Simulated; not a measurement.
This input for ScSi in the CrB-type structure was spoiled on purpose:

```yaml
crystal:
  lattice:
    - [1.9985258831, -4.9557723346, 0.0]
    - [1.9985258831, 4.9557723346, 0.0]
    - [0.0, 0.0, 3.6644284827]
  atoms:
    - { symbol: Sc, position: [0.8610146024, 0.1389853976, 0.25] }
    - { symbol: Sc, position: [0.1389853976, 0.8610146024, 0.75] }
    - { symbol: Si, position: [0.5812921492, 0.4187078508, 0.25] }
    - { symbol: Si, position: [0.4187078508, 0.5812921492, 0.75] }
basis:
  ecutwfc: 420
  ecutrho_ratio: 4
kpoints:
  mp_grid: { grid: [10, 10, 10] }
hamiltonian:
  xc: pbe
scf:
  occupations: { method: gaussian, width: 0.05 }
  max_iter: 100
output:
  forces: true
  stress: true
magnetization:
  spin_polarized: [1, 2]
```

Launched as:
```sh
dft run input.yaml --threads 2 --pin off --max-ram 2662MiB --backend cpu --events-out ev --progress --plain --runs-dir out
```

Task: What is wrong with it?

Result: A value of the wrong type. Against the sound input: magnetization.spin_polarized: [1, 2] (the cap on iterations is only a precaution).

What the program printed:

```
Error: YAML parse error: error: line 25 column 19: expected string scalar
  --> <input>:25:19
   |
```

The input was refused before any iteration. Run time: 0.02 s on 2 threads of Arm Neoverse V2, on a shared host, peak memory 0.022 GiB. The run before the change (PBE, 420 eV, 10×10×10 mesh) gave:

| run | P (GPa) | gap on the mesh (eV) | cell moment (μB) | largest force component (eV/Å) |
| --- | --- | --- | --- | --- |
| sound | 0.0 | metal | – | 0.004 |

This is a trial structure made by placing the elements on a prototype's sites, so it needn't be the stable form.
